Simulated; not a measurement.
Input

```yaml
crystal:
  lattice:
    - [2.4589609856, 0.0, 0.0]
    - [0.0, 2.4589609856, 0.0]
    - [0.0, 0.0, 4.1014728151]
  atoms:
    - { symbol: Co, position: [0.0, 0.0, 0.0], spin: 1.873 }
    - { symbol: Co, position: [0.5, 0.5, 0.5], spin: -1.873 }
hamiltonian:
  xc: r2scan
  pseudopotentials:
    kind: paw
    paw:
      Co: "pseudopotentials/Co.paw"
basis:
  ecutwfc: 500
  fft_grid_basis: typed
kpoints:
  mp_grid: { grid: [15, 15, 9], shift: [0, 0, 0] }
magnetization:
  spin_polarized: true
scf:
  occupations: { method: fermi_dirac, width: 0.05 }
  lower_state_search: "off"
output:
  stress: true
```

Terminal output

```
Engine: dft, x86_64-unknown-linux-gnu
Pseudopotentials: kind: paw
Pseudopotential: Co, paw, valence charge 17, recommended cutoff 500 eV (meta_gga) 
Functional definition: r2SCAN
  parameter k0 = 0.174
  parameter k1 = 0.065
  parameter a1 = 4.9479
  exchange = r2scan_x(k0 = k0, k1 = k1, a1 = a1)
  correlation = r2scan_c
Crystal: 2 atoms, lattice volume = 24.800 Å³
Basis set: ecut = 500 eV, 635 PW (Γ), exchange–correlation on 72×72×120 points (64 copies of the dense FFT grid, shifted against one another)
Bands: 23, of which v1, the nominal top of the filled ones, is band 17 counted from 1 (16 counted from 0)
Symmetry: 16 space group operations
Space group: P4/mmm (ITA 123), of the structure as read, at distance tolerance 2.9e-5 Å
Magnetic group: BNS 123.350 (UNI 1010), of the structure as read, at distance tolerance 2.9e-5 Å
k-points: 180 of 2025
Non-local potential: Co, projectors of the file, l = 0: 3, l = 1: 2, l = 2: 3, l = 3: 1
PAW form: soft (Blöchl's): semilocal exchange-correlation on the pseudo side does not see the compensation charge
PAW frozen core: Co, regenerated for the run's functional (the file was generated under x = pbe(κ = 0.804, μ = 0.2195149727645171), c = pbe(β = 0.06672455060314922))
PAW one-centre angular grid: Co, 590 points (default); XC on 160 Gauss nodes
Initial density: superposition of atomic densities (chi_scale 0.1, normalization cell)
Starting moments: Σ|m| = 3.746 μB on 2 of 2 sites
Starting magnetic order: antiferromagnet; a translation exchanges its spin sublattices: spin-degenerate at every k-point
Initial wavefunctions: pseudopotential atomic-orbital guess
Functional: x = r2scan, c = r2scan; τ floored in thin density (d = 2e-4 eV/Å³)
iter 1 solved again at ethr=8.55e-5 eV; its pass at ethr=3.10e-3 eV (dr2=2.91e-2 eV) is discarded
SCF iter   1: F=-10261.999136 eV  HF=-10261.656951 eV  |F-HF|=3.42e-1  |Δ(HF+E_count)|=         —  Δρ=3.64e-2 (↑3.64e-2 ↓3.64e-2)  dr2=2.90e-2  dr2_τ=6.56e-2  dr2_m=2.72e-1  M=0.000 μB ∫|m|=3.676 μB  β_m=1.00  ethr=8.55e-5  ⟨swp⟩=1.1  Hψ=23029  notcnv=0
SCF iter   2: F=-10262.103376 eV  HF=-10261.844210 eV  |F-HF|=2.59e-1  |Δ(HF+E_count)|=   1.87e-1  Δρ=1.62e-2 (↑1.62e-2 ↓1.62e-2)  dr2=2.20e-2  dr2_τ=1.90e-3  dr2_m=2.86e-2  M=0.000 μB ∫|m|=3.793 μB  β_m=1.00  ethr=8.52e-5  ⟨swp⟩=3.0  Hψ=9675  notcnv=0  κ⁻¹=1.0e0(r=1)
SCF iter   3: F=-10262.164122 eV  HF=-10261.958417 eV  |F-HF|=2.06e-1  |Δ(HF+E_count)|=   1.14e-1  Δρ=1.33e-2 (↑1.33e-2 ↓1.33e-2)  dr2=2.04e-2  dr2_τ=9.23e-4  dr2_m=1.16e-2  M=0.000 μB ∫|m|=3.884 μB  β_m=1.00  ethr=6.47e-5  ⟨swp⟩=2.1  Hψ=8339  notcnv=0  κ⁻¹=7.4e-2(r=2)
...
SCF iter  11: F=-10262.289374 eV  HF=-10262.279095 eV  |F-HF|=1.03e-2  |Δ(HF+E_count)|=   8.77e-3  Δρ=2.39e-3 (↑2.39e-3 ↓2.39e-3)  dr2=5.65e-4  dr2_τ=1.85e-5  dr2_m=5.53e-4  M=0.000 μB ∫|m|=4.138 μB  β_m=0.30  ethr=1.26e-6  ⟨swp⟩=2.0  Hψ=7869  notcnv=0  defer=38  κ⁻¹=1.0e0(r=1)
SCF iter  12: F=-10262.290626 eV  HF=-10262.282573 eV  |F-HF|=8.05e-3  |Δ(HF+E_count)|=   3.48e-3  Δρ=2.38e-3 (↑2.38e-3 ↓2.38e-3)  dr2=4.77e-4  dr2_τ=1.93e-5  dr2_m=6.48e-4  M=0.000 μB ∫|m|=4.143 μB  β_m=0.30  ethr=1.26e-6  ⟨swp⟩=1.2  Hψ=5201  notcnv=0  defer=38  κ⁻¹=4.7e-2(r=2)
SCF iter  13: F=-10262.291581 eV  HF=-10262.284917 eV  |F-HF|=6.66e-3  |Δ(HF+E_count)|=   2.34e-3  Δρ=2.28e-3 (↑2.28e-3 ↓2.28e-3)  dr2=4.09e-4  dr2_τ=1.84e-5  dr2_m=6.33e-4  M=0.000 μB ∫|m|=4.147 μB  β_m=0.30  ethr=1.26e-6  ⟨swp⟩=1.1  Hψ=4882  notcnv=0  defer=38  κ⁻¹=2.0e-2(r=3)
SCF iter  14: F=-10262.297305 eV  HF=-10262.297227 eV  |F-HF|=7.76e-5  |Δ(HF+E_count)|=   1.23e-2  Δρ=4.89e-4 (↑4.89e-4 ↓4.89e-4)  dr2=6.18e-6  dr2_τ=2.30e-6  dr2_m=4.82e-5  M=0.000 μB ∫|m|=4.187 μB  β_m=0.30  ethr=1.20e-6  ⟨swp⟩=2.3  Hψ=9102  notcnv=0  defer=39  κ⁻¹=1.4e-4(r=4)
SCF iter  15: F=-10262.297191 eV  HF=-10262.297072 eV  |F-HF|=1.20e-4  |Δ(HF+E_count)|=   1.55e-4  Δρ=3.99e-4 (↑3.99e-4 ↓3.99e-4)  dr2=7.32e-6  dr2_τ=1.15e-6  dr2_m=2.51e-5  M=0.000 μB ∫|m|=4.181 μB  β_m=0.30  ethr=1.82e-8  ⟨swp⟩=2.2  Hψ=8088  notcnv=0  defer=40  κ⁻¹=1.2e-4(r=5)
SCF iter  16: F=-10262.297317 eV  HF=-10262.297312 eV  |F-HF|=5.71e-6  |Δ(HF+E_count)|=   2.40e-4  Δρ=1.57e-4 (↑1.57e-4 ↓1.57e-4)  dr2=5.24e-7  dr2_τ=1.90e-7  dr2_m=5.09e-6  M=0.000 μB ∫|m|=4.184 μB  β_m=0.30  ethr=1.82e-8  ⟨swp⟩=2.4  Hψ=7445  notcnv=0  defer=40  κ⁻¹=8.7e-5(r=6)
SCF iter  17: F=-10262.297322 eV  HF=-10262.297321 eV  |F-HF|=8.90e-7  |Δ(HF+E_count)|=   9.41e-6  Δρ=5.77e-5 (↑5.77e-5 ↓5.77e-5)  dr2=1.88e-7  dr2_τ=2.28e-8  dr2_m=5.63e-7  M=0.000 μB ∫|m|=4.184 μB  β_m=0.30  ethr=1.54e-9  ⟨swp⟩=2.2  Hψ=7277  notcnv=0  defer=40  κ⁻¹=2.2e-5(r=7)
iter 18 did not close the SCF: its close was put off for a magnetic moment that had not settled (scf_convergence_deferred on its scf_iter line)
SCF iter  18: F=-10262.297323 eV  HF=-10262.297323 eV  |F-HF|=9.72e-8  |Δ(HF+E_count)|=   1.52e-6  Δρ=1.77e-5 (↑1.77e-5 ↓1.77e-5)  dr2=8.09e-9  dr2_τ=1.74e-9  dr2_m=6.28e-8  M=0.000 μB ∫|m|=4.184 μB  β_m=0.30  ethr=2.94e-10  ⟨swp⟩=5.0  Hψ=14644  notcnv=0  κ⁻¹=8.3e-6(r=8)
SCF iter  19: F=-10262.297323 eV  HF=-10262.297323 eV  |F-HF|=7.94e-9  |Δ(HF+E_count)|=   1.11e-7  Δρ=7.26e-6 (↑7.26e-6 ↓7.26e-6)  dr2=3.87e-9  dr2_τ=3.24e-10  dr2_m=8.26e-9  M=0.000 μB ∫|m|=4.183 μB  ethr=2.38e-11  ⟨swp⟩=2.1  Hψ=13993  notcnv=0
SCF 1 converged in 19 iterations: F = -10262.297323 eV  dr2 = 3.87e-9
this state was not tested for a lower state beside it, because the mixer in use, unlike msr1, does not test its closes by its own steps (another_mixer; see scf.mixing.algorithm and scf.lower_state_search)
SCF converged after 19 iterations
Magnetization: 0.0000 μB (17.0000 up, 17.0000 down)
Absolute magnetization: 4.1834 μB (∫|ρ↑−ρ↓|, with the PAW one-centre terms)
Spin contamination: 1.9075 ħ² per cell (⟨S²⟩ above its minimum at these occupations)
Per-site moments (μB) at R_I (Å): [(2.02125450363415, 1.0143214065600001), (-2.0212545036341503, 1.0143214065600001)]
Free energy (F): -10262.297323 eV
Harris-Foulkes:  -10262.297323 eV  (|F-HF|=7.94e-9)
Internal energy: -10262.285946 eV  (E = F + TS)
E sigma→0 (E₀):  -10262.291634 eV
Entropy (-TS):   -0.011377 eV (-5.688 meV/atom)
Fermi energy:    16.111413 eV
--- Per-component energies (eV) ---
  E_band       = -628.103010
  E_kinetic    = 899.573192
  E_local      = -6053.722901  (includes V_loc(G=0)·N_el)
  E_nonlocal   = 915.399072
  E_hartree    = 2525.432254
  E_xc         = -312.218031
  E_vxc        = -455.168112  (∫ρ·V_xc dr)
  E_paw        = -3047.972823  (= ΣΔE_a)
  E_vpaw       = -1014.125886  (= ΣTr[D̂ρ^β])
  E_aug_tail   = 0.000068  (compensation charges beyond the density's cutoff)
  E_vtau       = 29.073984  (kinetic-family band-sum trace: ∫τ·v_τ [+ j·A + Jᵃ·Aᵃ] dr)
  E_ewald      = -5188.186364
  E_core_change = -0.590412  (= ΣΔE_core)
  E_smearing   = -0.011377  (= −TS)
  E_closure    = 0.000000  (closes the sum)
  Σ components = -10262.297323   (vs F -10262.297323, Δ=0.00e0)
--- Stress (GPa, compression-positive) ---
      -16.947730       0.000000       0.000000
        0.000000     -16.947730       0.000000
        0.000000       0.000000     -12.586255
  P = ⅓ Tr σ = -15.4939 GPa (-154.939 kbar)
```

Command:

```sh
dft run input.yaml --threads 1 --pin off --max-ram 3584MiB --backend cpu --events-out ev --progress --plain --runs-dir out
```

On 1 thread of Intel(R) Xeon(R) Platinum 8259CL CPU @ 2.50GHz (Skylake/Cascade Lake) (shared host) this took about 30 s of wall time and 30 s of CPU time.
